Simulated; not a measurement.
# YbSb (rocksalt): zero-pressure volume and bulk modulus with BLYP

Aim: take the cell of YbSb (rocksalt) to zero pressure with BLYP with U = 6 eV on Yb 4f, then fit an equation of state.

Program: an electronic-structure code. Level of theory: DFT BLYP with U = 6 eV on Yb 4f, scalar-relativistic, plane waves, PAW. These are calculated values, not measurements.

3 further runs of the same task are left out: 2 that didn't finish, 1 set aside as unsound or not needed.

## Step 1: The system as given

The structure is cubic, space group Fm-3m (No. 225). The conventional cell has a = 5.922 Å, b = 5.922 Å, c = 5.922 Å, α = 90.00°, β = 90.00°, γ = 90.00°. Yb (site symmetry m-3m) has 6 Sb at 2.96 Å as nearest neighbours. Sb (site symmetry m-3m) has 6 Yb at 2.96 Å as nearest neighbours.

Structure file:

```xyz
2
Lattice="0.0000 2.9610 2.9610 2.9610 0.0000 2.9610 2.9610 2.9610 0.0000" Properties=species:S:1:pos:R:3 pbc="T T T"
Yb    2.9610    2.9610    2.9610
Sb    0.0000    0.0000    0.0000
```

At PBE+U (U_eff = 6 eV on Yb 4f), an earlier run found 11.40 GPa for this cell of 25.961 Å³/atom (8×8×8 mesh), no gap, no moment left. The cell is compressed at this level.

## Step 2: At the given cell

The input, input.yaml:

```yaml
crystal:
  lattice:
    - [0.0, 2.9609988716, 2.9609988716]
    - [2.9609988716, 0.0, 2.9609988716]
    - [2.9609988716, 2.9609988716, 0.0]
  atoms:
    - { symbol: Yb, position: [0.5, 0.5, 0.5], spin: 0.05 }
    - { symbol: Sb, position: [0.0, 0.0, 0.0] }
basis:
  ecutwfc: 420
  ecutrho_ratio: 4
kpoints:
  mp_grid: { grid: [8, 8, 8] }
hamiltonian:
  xc: blyp
  hubbard: { sites: [{ species: Yb, l: f, u_eff: 6.0 }] }
scf:
  occupations: { method: gaussian, width: 0.05 }
  lower_state_search: "off"
output:
  forces: true
  stress: true
  eigenvalues: true
  populations: true
  hubbard: { sites: [{ species: Yb, l: f }] }
magnetization:
  spin_polarized: true
checkpoint:
  read: start.run
  write: ck
  compress: false
  write_wavefunctions: false
  write_every: 100000
```

start.run holds the state of a PBE+U run on this cell.

Command:

```console
$ dft run input.yaml --threads 4 --pin off --max-ram 6144MiB --backend cpu --events-out ev --progress --plain --runs-dir out
```

Standard output, shortened:

```text
Warning: checkpoint.read: spin seed differs: saved ab871dd94175…, current 3af5e6871fa9…; the loaded state replaces the seed-built initial guess (but the starting_ns of a DFT+U solve that opens without the state's occupation matrices), so the run may converge into the producing seed's [...]
Warning: checkpoint.read: hamiltonian.xc differs: saved pbe, current blyp; the SCF iterates under this deck's functional from the saved state
Warning: RAYON_NUM_THREADS=4 ignored (pool sized by the plan → 4); use --threads N
Yb: projections on atomic orbitals take those of the free atom [Kr 4d10] 4f14 5s2 5p6 5d0 6s2, of charge +0.00 (hamiltonian.pseudopotentials.projection_atoms); the dataset's partial waves leave at most 1.5e-4 of an orbital's norm unspanned inside its sphere
Sb: projections on atomic orbitals take those of the free atom [Kr] 4d10 5s2 5p3, of charge +0.00 (hamiltonian.pseudopotentials.projection_atoms); the dataset's partial waves leave at most 3.6e-6 of an orbital's norm unspanned inside its sphere
[...]
Pseudopotentials: kind: paw
[...]
WARN: the starting moments were not kept: the SCF closed with an absolute magnetisation of 2.9e-7 μB, where they sum to 0.05 μB in size (1 site). That is at most 0.1 of that sum. Measured as dr2_m measures the in/out step, that magnetisation stands 7.6e-15 eV from none, at or under the [...]
  atom   2  Sb    -0.00000000     0.00000000     0.00000000
[...]
--- Stress (GPa, compression-positive) ---
       15.375609      -0.000000      -0.000000
       -0.000000      15.375609      -0.000000
       -0.000000      -0.000000      15.375609
  P = ⅓ Tr σ = 15.3756 GPa (153.756 kbar)
--- Band table (eV; the first three rows and the last of 58) ---
[... band rows left out ...]
[...]
Occupation matrices written to <dir>
--- Löwdin populations: 2 sites ---
  site symbol       q [e]    m [muB]
     0     Yb     24.3017     0.0000
     1     Sb     14.6693     0.0000
  spilling = 0.000744 (of n_electrons = 39.000000)
--- Occupation matrices: 1 shell (run DFT+U table (all-electron-ortho-atomic); ε = 6.17e-4) ---
  Yb0 f_4F: site group Oh (m-3m)
  Yb0 f_4F up     Tr n = 6.9329  λ = 0.984 0.984 0.984 0.994 0.994 0.994 0.999  [3× z3 0.33 (T1u 1.00) T1u(1.00) | 3× z(x2-y2) 0.33 (T2u 1.00) T2u(1.00) | xyz 1.00 (A2u 1.00) A2u(1.00)]
  Yb0 f_4F dn     Tr n = 6.9329  λ = 0.984 0.984 0.984 0.994 0.994 0.994 0.999  [3× z3 0.33 (T1u 1.00) T1u(1.00) | 3× z(x2-y2) 0.33 (T2u 1.00) T2u(1.00) | xyz 1.00 (A2u 1.00) A2u(1.00)]
  Tr n, λ and their labels are of the run-group-symmetrised matrices; stabiliser: 96 of 96 elements of G0×{1,Θ} (closed), max defect 1.6e-8 at τ = 1.3e-4
```

It took 4.3 s on 4 threads of Arm Neoverse N1, shared host; peak memory 0.43 GiB.

Read off: volume 25.961 Å³/atom, pressure 15.38 GPa, metallic, no moment left.

## Step 3: Stepping to 28.622 Å³/atom

The input, input.yaml:

```yaml
crystal:
  lattice:
    - [0.0, 3.0588978487, 3.0588978487]
    - [3.0588978487, 0.0, 3.0588978487]
    - [3.0588978487, 3.0588978487, 0.0]
  atoms:
    - { symbol: Yb, position: [0.5, 0.5, 0.5], spin: 0.05 }
    - { symbol: Sb, position: [0.0, 0.0, 0.0] }
basis:
  ecutwfc: 420
  ecutrho_ratio: 4
kpoints:
  mp_grid: { grid: [8, 8, 8] }
hamiltonian:
  xc: blyp
  hubbard:
    sites:
      - { species: Yb, l: f, u_eff: 6.0, starting_ns: start.occupation_matrices }
    ns_hold: { iters: 6 }
scf:
  occupations: { method: gaussian, width: 0.05 }
  lower_state_search: "off"
output:
  forces: true
  stress: true
  eigenvalues: true
  populations: true
  hubbard: { sites: [{ species: Yb, l: f }] }
magnetization:
  spin_polarized: true
```

start.occupation_matrices holds the open shells' occupation matrices from the neighbouring geometry.

Command:

```console
$ dft run input.yaml --threads 4 --pin off --max-ram 6144MiB --backend cpu --events-out ev --progress --plain --runs-dir out
```

Standard output:

```text
Warning: RAYON_NUM_THREADS=4 ignored (pool sized by the plan → 4); use --threads N
Yb: projections on atomic orbitals take those of the free atom [Kr 4d10] 4f14 5s2 5p6 5d0 6s2, of charge +0.00 (hamiltonian.pseudopotentials.projection_atoms); the dataset's partial waves leave at most 1.5e-4 of an orbital's norm unspanned inside its sphere
Sb: projections on atomic orbitals take those of the free atom [Kr] 4d10 5s2 5p3, of charge +0.00 (hamiltonian.pseudopotentials.projection_atoms); the dataset's partial waves leave at most 3.6e-6 of an orbital's norm unspanned inside its sphere
hamiltonian.hubbard.sites[].starting_ns: atoms 0 take their starting occupation matrices from start.occupation_matrices, whose run converged (SHA-256 )
Engine: dft, aarch64-unknown-linux-gnu
Pseudopotentials: kind: paw
Pseudopotential: Yb, paw, valence charge 24, recommended cutoff 420 eV (normal), Yb.paw
Pseudopotential: Sb, paw, valence charge 15, recommended cutoff 420 eV (normal), Sb.paw
Functional definition: BLYP
  parameter beta = 0.0042
  parameter a = 0.04918
  parameter b = 0.132
  parameter c = 0.2533
  parameter d = 0.349
  exchange = b88_x(beta = beta)
  correlation = lyp_c(a = a, b = b, c = c, d = d)
Crystal: 2 atoms, lattice volume = 57.243 Å³
Basis set: ecut = 420 eV, 1139 PW (Γ), exchange–correlation on 60×60×60 points (8 copies of the dense FFT grid, shifted against one another)
Bands: 24, of which v1, the nominal top of the filled ones, is band 20 counted from 1 (19 counted from 0)
Symmetry: 48 space group operations
Space group: Fm-3m (ITA 225), of the structure as read, at distance tolerance 3.9e-5 Å
Magnetic group: BNS 225.116 (UNI 1618), of the structure as read, at distance tolerance 3.9e-5 Å
k-points: 29 of 512
Non-local potential: Yb, projectors of the file, l = 0: 3, l = 1: 2, l = 2: 2, l = 3: 3
Non-local potential: Sb, projectors of the file, l = 0: 2, l = 1: 2, l = 2: 2, l = 3: 2
PAW form: soft (Blöchl's): semilocal exchange-correlation on the pseudo side does not see the compensation charge
PAW frozen core: Yb, regenerated for the run's functional, and the local potential with it (the file was generated under x = pbe(κ = 0.804, μ = 0.2195149727645171), c = pbe(β = 0.06672455060314922))
PAW frozen core: Sb, regenerated for the run's functional, and the local potential with it (the file was generated under x = pbe(κ = 0.804, μ = 0.2195149727645171), c = pbe(β = 0.06672455060314922))
PAW one-centre angular grid: Yb, 590 points (default); XC on 64 Gauss nodes
PAW one-centre angular grid: Sb, 590 points (default); XC on 64 Gauss nodes
Initial density: superposition of atomic densities (chi_scale 0.1, normalization cell)
Starting moments: Σ|m| = 0.05 μB on 1 of 2 sites
Initial wavefunctions: pseudopotential atomic-orbital guess
Functional: x = b88, c = lyp
iter 1 solved again at ethr=1.47e-3 eV; its pass at ethr=3.10e-3 eV (dr2=5.74e-1 eV) is discarded
SCF iter   1: F=—  HF=-20320.590244 eV  |F-HF|=—  |Δ(HF+E_count)|=         —  Δρ=1.81e-2 (↑1.44e-2 ↓1.81e-2)  dr2=5.67e-1  dr2_m=2.52e-3  M=0.005 μB ∫|m|=0.005 μB  β_m=0.30  ethr=1.47e-3  ⟨swp⟩=1.0  Hψ=7856  notcnv=0
preconditioner: auto → Kerker (q_TF=auto, 2.559 Å⁻¹)  [metal: Δε(μ)=0.004 eV  Ē_g=16.840 eV  σ=0.050 eV  W_gap=0.04  n_scr=14 (ndim 8)  ℏωp=29.9 eV  f_vac=0.000  D(μ)=2.48/eV (n_scr^D=14)]
spin=Collinear: Kerker preconditioning applied to the charge; magnetization (m = ρ↑ − ρ↓) channel mixes plain (no charge-response kernel on spin).
SCF iter   2: F=—  HF=-20320.532613 eV  |F-HF|=—  |Δ(HF+E_count)|=   5.76e-2  Δρ=7.34e-3 (↑7.12e-3 ↓7.34e-3)  dr2=1.37e-1  dr2_m=1.14e-3  M=0.006 μB ∫|m|=0.006 μB  β_m=0.30  ethr=1.45e-3  ⟨swp⟩=2.9  Hψ=2432  notcnv=0
SCF iter   3: F=—  HF=-20320.530448 eV  |F-HF|=—  |Δ(HF+E_count)|=   2.17e-3  Δρ=9.15e-3 (↑7.42e-3 ↓9.15e-3)  dr2=1.72e-1  dr2_m=6.64e-4  M=0.004 μB ∫|m|=0.004 μB  β_m=0.30  ethr=3.52e-4  ⟨swp⟩=2.9  Hψ=3073  notcnv=0  defer=20
SCF iter   4: F=—  HF=-20320.504994 eV  |F-HF|=—  |Δ(HF+E_count)|=   2.55e-2  Δρ=4.51e-3 (↑4.51e-3 ↓3.25e-3)  dr2=2.53e-2  dr2_m=3.20e-4  M=0.003 μB ∫|m|=0.003 μB  β_m=0.30  ethr=3.52e-4  ⟨swp⟩=3.2  Hψ=2777  notcnv=0  defer=20
SCF iter   5: F=—  HF=-20320.510981 eV  |F-HF|=—  |Δ(HF+E_count)|=   5.99e-3  Δρ=2.33e-3 (↑2.33e-3 ↓1.49e-3)  dr2=5.72e-3  dr2_m=1.74e-4  M=0.002 μB ∫|m|=0.003 μB  β_m=0.30  ethr=6.47e-5  ⟨swp⟩=2.4  Hψ=2632  notcnv=0  defer=22
SCF iter   6: F=—  HF=-20320.517461 eV  |F-HF|=—  |Δ(HF+E_count)|=   6.48e-3  Δρ=2.91e-3 (↑2.91e-3 ↓2.13e-3)  dr2=1.26e-2  dr2_m=8.93e-5  M=0.002 μB ∫|m|=0.002 μB  β_m=0.30  ethr=1.47e-5  ⟨swp⟩=2.0  Hψ=2515  notcnv=0  defer=22
SCF iter   7: F=—  HF=-20320.515531 eV  |F-HF|=—  |Δ(HF+E_count)|=   1.93e-3  Δρ=1.04e-3 (↑1.04e-3 ↓5.12e-4)  dr2=1.24e-3  dr2_m=4.94e-5  M=0.002 μB ∫|m|=0.002 μB  β_m=0.30  ethr=1.47e-5  ⟨swp⟩=2.7  Hψ=2623  notcnv=0  defer=22
Mixer restart at iter 7: flushing history
SCF iter   8: F=—  HF=-20320.515052 eV  |F-HF|=—  |Δ(HF+E_count)|=         —  Δρ=6.67e-4 (↑3.04e-4 ↓6.67e-4)  dr2=2.48e-4  dr2_m=2.67e-5  M=0.001 μB ∫|m|=0.001 μB  β_m=0.30  ethr=3.18e-6  ⟨swp⟩=2.1  Hψ=2442  notcnv=0  defer=22
Mixer restart at iter 8: flushing history
spin-set hold released at iteration 8 (site moments contracting): the magnetisation degrees of freedom join the quasi-Newton model from the next iteration; the mixer history was flushed
SCF iter   9: F=—  HF=-20320.515330 eV  |F-HF|=—  |Δ(HF+E_count)|=   2.78e-4  Δρ=5.03e-4 (↑2.33e-4 ↓5.03e-4)  dr2=1.61e-4  dr2_m=1.40e-5  M=0.001 μB ∫|m|=0.001 μB  β_m=0.58  ethr=6.36e-7  ⟨swp⟩=2.0  Hψ=2308  notcnv=0  defer=22
SCF iter  10: F=—  HF=-20320.515868 eV  |F-HF|=—  |Δ(HF+E_count)|=   5.39e-4  Δρ=7.31e-4 (↑7.00e-4 ↓7.31e-4)  dr2=1.08e-3  dr2_m=1.48e-7  M=0.000 μB ∫|m|=0.000 μB  β_m=0.25  ethr=4.13e-7  ⟨swp⟩=2.8  Hψ=2707  notcnv=0  defer=22  recentre
SCF iter  11: F=—  HF=-20320.515607 eV  |F-HF|=—  |Δ(HF+E_count)|=   2.62e-4  Δρ=2.16e-4 (↑1.22e-4 ↓2.16e-4)  dr2=6.39e-5  dr2_m=1.34e-6  M=0.000 μB ∫|m|=0.000 μB  β_m=0.50  ethr=4.13e-7  ⟨swp⟩=2.9  Hψ=2765  notcnv=0  defer=22
SCF iter  12: F=—  HF=-20320.515602 eV  |F-HF|=—  |Δ(HF+E_count)|=   4.39e-6  Δρ=3.81e-5 (↑3.01e-5 ↓3.81e-5)  dr2=3.93e-6  dr2_m=1.53e-7  M=0.000 μB ∫|m|=0.000 μB  β_m=0.75  ethr=1.64e-7  ⟨swp⟩=2.0  Hψ=1996  notcnv=0  defer=22
SCF iter  13: F=—  HF=-20320.515604 eV  |F-HF|=—  |Δ(HF+E_count)|=   2.21e-6  Δρ=2.18e-5 (↑2.18e-5 ↓1.89e-5)  dr2=1.20e-6  dr2_m=2.74e-8  M=0.000 μB ∫|m|=0.000 μB  β_m=0.87  ethr=1.01e-8  ⟨swp⟩=2.0  Hψ=2377  notcnv=0  defer=22
SCF iter  14: F=—  HF=-20320.515606 eV  |F-HF|=—  |Δ(HF+E_count)|=   1.21e-6  Δρ=9.83e-6 (↑9.83e-6 ↓8.69e-6)  dr2=2.38e-7  dr2_m=3.75e-10  M=0.000 μB ∫|m|=0.000 μB  β_m=0.94  ethr=3.08e-9  ⟨swp⟩=2.0  Hψ=1945  notcnv=0  defer=22
iter 15 did not close the SCF: its close was put off for a magnetic moment that had not settled (scf_convergence_deferred on its scf_iter line)
SCF iter  15: F=-20320.515606 eV  HF=-20320.515606 eV  |F-HF|=6.18e-10  |Δ(HF+E_count)|=   1.25e-7  Δρ=1.89e-6 (↑1.77e-6 ↓1.89e-6)  dr2=9.72e-9  dr2_m=2.16e-10  M=-0.000 μB ∫|m|=0.000 μB  β_m=0.97  ethr=2.56e-10  ⟨swp⟩=7.7  Hψ=6772  notcnv=0
SCF iter  16: F=-20320.515606 eV  HF=-20320.515606 eV  |F-HF|=1.72e-9  |Δ(HF+E_count)|=   5.03e-9  Δρ=1.01e-6 (↑9.48e-7 ↓1.01e-6)  dr2=2.54e-9  dr2_m=4.39e-12  M=-0.000 μB ∫|m|=0.000 μB  ethr=2.49e-11  ⟨swp⟩=2.3  Hψ=5044  notcnv=0
WARN: the starting moments were not kept: the SCF closed with an absolute magnetisation of 5.5e-6 μB, where they sum to 0.05 μB in size (1 site). That is at most 0.1 of that sum. Measured as dr2_m measures the in/out step, that magnetisation stands 2.6e-12 eV from none, at or under the dr2_threshold of 1.0e-7 eV: it is no larger than a step whose dr2_m would equal this threshold. The system may hold no moment; this SCF shows only that its start led to no more than that. To try another start: raise the starting moments (crystal.atoms[].spin, magnetization.per_species, magnetization.initial_magnetization, or on a non-collinear deck that types none of these the spinor_matrix: blocks that start its atoms; where the total moment is fixed, keep their sum and leave initial_magnetization as it is; typed ones take the place of any that the run laid by itself, positive ones on a crystal's lanthanoids without a Hubbard term where scf.initial_density.shell_occupations: [] is typed) or, if the notice of its spin-set hold's release reads "site moments contracting" or "site moments show no strong build", lengthen the hold (scf.mixing.spin_hold: { on: { confirm: 4 } }). Each may lead to a state that holds a moment. A second SCF, from the converged charge density, with the starting moments and any scf.initial_density.shell_occupations laid on it anew, would have followed, and was not run: the deck does not ask for one (magnetization.retry_lost_moments is false, the default). To let it run, set magnetization.retry_lost_moments: true and run the deck again, where that key's refused combinations let it; where memory then withholds it, that run's warning says so.
SCF 1 converged in 16 iterations: F = -20320.515606 eV  dr2 = 2.54e-9
SCF converged after 16 iterations
Magnetization: -0.0000 μB (19.5000 up, 19.5000 down)
Absolute magnetization: 0.0000 μB (∫|ρ↑−ρ↓|, with the PAW one-centre terms)
Spin contamination: 0.0000 ħ² per cell (⟨S²⟩ above its minimum at these occupations)
Per-site moments (μB) at R_I (Å): [(-9.554791398898905e-7, 1.26179536258875), (-2.360433524816064e-6, 1.26179536258875)]
Free energy (F): -20320.515606 eV
Harris-Foulkes:  -20320.515606 eV  (|F-HF|=1.72e-9)
Internal energy: -20320.512605 eV  (E = F + TS)
E sigma→0 (E₀):  -20320.514105 eV
Entropy (-TS):   -0.003001 eV (-1.500 meV/atom)
Fermi energy:    11.257110 eV
--- Per-component energies (eV) ---
  E_band       = -108.315867
  E_kinetic    = 567.362580
  E_local      = -7681.395150  (includes V_loc(G=0)·N_el)
  E_nonlocal   = 911.567949
  E_hartree    = 3404.861069
  E_xc         = -299.260004
  E_vxc        = -296.041779  (∫ρ·V_xc dr)
  E_hubbard    = 0.334622  (on-site DFT+U / exact-exchange correction)
  E_vhub       = -40.992225  (the Hubbard potential's part of the band-sum identity)
  E_paw        = -11978.542289  (= ΣΔE_a)
  E_vpaw       = -378.542814  (= ΣTr[D̂ρ^β])
  E_aug_tail   = 0.000001  (compensation charges beyond the density's cutoff)
  E_ewald      = -5245.386304
  E_core_change = -0.055079  (= ΣΔE_core)
  E_smearing   = -0.003001  (= −TS)
  E_closure    = -0.000000  (closes the sum)
  Σ components = -20320.515606   (vs F -20320.515606, Δ=0.00e0)
--- Specified on-site occupations, and those of the state reported ---
  electrons in the specified blocks: 13.8658 specified, 13.8872 found
  site 0 (l=f) ↓: largest change of an orbital's occupation 0.0022; electrons 6.9329 specified, 6.9436 found; spectral distance 0.0044
  site 0 (l=f) ↑: largest change of an orbital's occupation 0.0022; electrons 6.9329 specified, 6.9436 found; spectral distance 0.0044
--- Forces (eV/Å), atoms counted from 1 ---
  atom   1  Yb     0.00000000    -0.00000000    -0.00000000
  atom   2  Sb    -0.00000000     0.00000000     0.00000000
  max |Σ_I F_I| component: 1.22e-28 eV/Å
--- Stress (GPa, compression-positive) ---
        8.010120      -0.000000       0.000000
        0.000000       8.010120      -0.000000
        0.000000      -0.000000       8.010120
  P = ⅓ Tr σ = 8.0101 GPa (80.101 kbar)
--- Band table (eV; the first three rows and the last of 58) ---
  k-point 0 ↑: bands = ["-38.4449", "-16.2270", "-16.2270", "-16.1961", "-16.1961", "-16.1961", "-10.9419", "-10.9419", "-10.9419", "1.8682", "9.8825", "9.8825", "9.8825", "9.9667", "10.0531", "10.0531", "10.0531", "13.0647", "13.0647", "13.0647", "14.4925", "14.4925", "14.4925", "15.3885"]
  k-point 1 ↑: bands = ["-38.4446", "-16.2281", "-16.2281", "-16.1960", "-16.1956", "-16.1956", "-10.9572", "-10.9404", "-10.9404", "2.0376", "9.8256", "9.8949", "9.8949", "9.9735", "10.0438", "10.0438", "10.0536", "11.8420", "12.4400", "12.4400", "14.7696", "14.7927", "14.7927", "16.1866"]
  k-point 2 ↑: bands = ["-38.4439", "-16.2309", "-16.2309", "-16.1958", "-16.1945", "-16.1945", "-10.9935", "-10.9368", "-10.9368", "2.4988", "9.4214", "9.9358", "9.9358", "9.9879", "10.0225", "10.0225", "10.0547", "10.4759", "11.5701", "11.5701", "14.9714", "15.4206", "15.4206", "17.7529"]
  k-point 28 ↓: bands = ["-38.4425", "-16.2308", "-16.2257", "-16.1942", "-16.1942", "-16.1899", "-10.9991", "-10.9991", "-10.9668", "3.3333", "9.5494", "9.7441", "9.7441", "10.0400", "10.0400", "10.0406", "10.0895", "10.1342", "10.1342", "10.3830", "15.6954", "15.7507", "15.7507", "17.9018"]
Occupation matrices written to <dir>
--- Löwdin populations: 2 sites ---
  site symbol       q [e]    m [muB]
     0     Yb     24.1679    -0.0000
     1     Sb     14.8022    -0.0000
  spilling = 0.000768 (of n_electrons = 39.000000)
--- Occupation matrices: 1 shell (run DFT+U table (all-electron-ortho-atomic); ε = 1.45e-4) ---
  Yb0 f_4F: site group Oh (m-3m)
  Yb0 f_4F up     Tr n = 6.9436  λ = 0.986 0.986 0.986 0.996 0.996 0.996 0.999  [3× z3 0.33 (T1u 1.00) T1u(1.00) | 3× z(x2-y2) 0.33 (T2u 1.00) T2u(1.00) | xyz 1.00 (A2u 1.00) A2u(1.00)]
  Yb0 f_4F dn     Tr n = 6.9436  λ = 0.986 0.986 0.986 0.996 0.996 0.996 0.999  [3× z3 0.33 (T1u 1.00) T1u(1.00) | 3× z(x2-y2) 0.33 (T2u 1.00) T2u(1.00) | xyz 1.00 (A2u 1.00) A2u(1.00)]
  specified occupation → Yb0 f_4F up: matrix, ‖Δ‖_F = 0.0044, Tr Δ = -0.0107, displaced = 0.0053, d_λ = 0.0044; orbital distance = 0.0000
  specified occupation → Yb0 f_4F dn: matrix, ‖Δ‖_F = 0.0044, Tr Δ = -0.0107, displaced = 0.0053, d_λ = 0.0044; orbital distance = 0.0000
  Tr n, λ and their labels are of the run-group-symmetrised matrices; stabiliser: 96 of 96 elements of G0×{1,Θ} (closed), max defect 3.3e-7 at τ = 3.1e-5
```

Run time: 5 s. Hardware: 4 threads of Arm Neoverse N1, shared host; peak memory 0.45 GiB.

Result: volume 28.622 Å³/atom, pressure 8.01 GPa, metallic, no moment left.

(Part 1 of 4 ends here.)
